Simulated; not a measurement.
## EuS in the WC-type structure

The computed numbers are results of PBE+U (U_eff = 6 eV on Eu 4f), scalar-relativistic (collinear spin) in a plane-wave PAW code at 420 eV, 8×8×6 k-mesh, Gaussian smearing of 0.05 eV. The datasets are the program's generated set soft_2.

```
Eu S
1.0
     4.09084    0.00000    0.00000
    -2.04542    3.54277    0.00000
     0.00000    0.00000    3.74737
Eu S
1 1
Direct
  0.00000 0.00000 0.00000
  0.66667 0.33333 0.50000
```

This is a trial structure: such lanthanide and actinide compounds mostly take the rock-salt structure.

Magnetic state: ferromagnetic, site spin moments Eu 6.88; S -0.06 μB.

The run above is the reference. The same cell was run again with other input settings; several of them aren't fit for production, so the rows show the settings' effect and aren't properties of the material.

```tsv
keys changed	outcome	ΔE (meV/atom)	P (GPa)	gap on the mesh (eV)	cell moment (μB)	largest force component (eV/Å)	SCF iterations	rough core-seconds	new warnings
none (reference)	converged	0.0	0.0	1.21	7.00	0.000	–	–	–
hamiltonian.hubbard: {"sites": [{"species": "Eu", "l": "f", "u_eff": 6.0}]} → {"sites": [{"species": "Eu", "l": "f", "u_eff": 6.0}], "double_counting": "fll"}; basis.ecutwfc: 420 → "300 eV"	converged	–	0.0	1.24	7.00	0.000	12	14	cutoff below recommended
basis.ecutwfc: 420 → "450 eV"; hamiltonian.hubbard: {"sites": [{"species": "Eu", "l": "f", "u_eff": 6.0}]} → {"sites": [{"species": "Eu", "l": "f", "u_eff": 6.0}], "double_counting": "fll"}	converged	–	0.0	1.21	7.00	0.000	13	27	–
hamiltonian.pseudopotentials: {"kind": "nc", "accuracy": "standard"}	refused	–	–	–	–	–	0	0.1	–
scf.initial_density.chi_scale: 0.0; scf.mixing.algorithm: "msr1"; scf.mixing.beta: 0.3; scf.eigensolver.kind: "davidson"; basis.precision: "f64"	converged	0.0	0.0	1.21	7.00	0.000	11	24	–
scf.occupations.method: "gaussian" → "methfessel_paxton"; scf.occupations.width: 0.05 → 0.3	converged	0.0	0.0	1.21	7.00	0.000	11	18	–
```

These changes also left energy (to 0.1 meV/atom), pressure, gap, moment and forces as in the reference: scf.initial_density.chi_scale: 0.3 | scf.eigensolver.kind: "davidson" | scf.mixing.algorithm: "broyden"; scf.mixing.beta: 0.05; scf.mixing.ndim: 2.

ΔE is the energy with the smearing extrapolated to zero. It is left out where the change alters the Hamiltonian or the spin treatment. The varied runs start from atomic densities (corrected by the program's trained start where that serves), with the default search for lower states unless a row changes it, while the reference went on from a saved state, so a magnet may end in another state whatever the setting.

Task: What happens with these changes: hamiltonian.pseudopotentials: {"kind": "paw", "source": "jth"}; scf.initial_density.chi_scale: 0.0?

Result: outcome converged, P (GPa) -0.1, gap on the mesh (eV) 0.89, cell moment (μB) 7.00, largest force component (eV/Å) 0.000, SCF iterations 12, rough core-seconds 20, new warnings cutoff below recommended; radial quadrature taken.

Other pseudopotential files need their own cutoff; where it is too low, pressure and moments show the cutoff and not the files.

Of the reference: Scalar-relativistic only: spin–orbit splittings of the heavy atoms' levels are missing. The run wasn't fully tested for a lower electronic state. Site moments are of spin, integrated over atomic spheres.

Hardware for the timed runs behind this: 2 threads of Arm Neoverse V2. The hosts were shared with other jobs. The program was a development build.
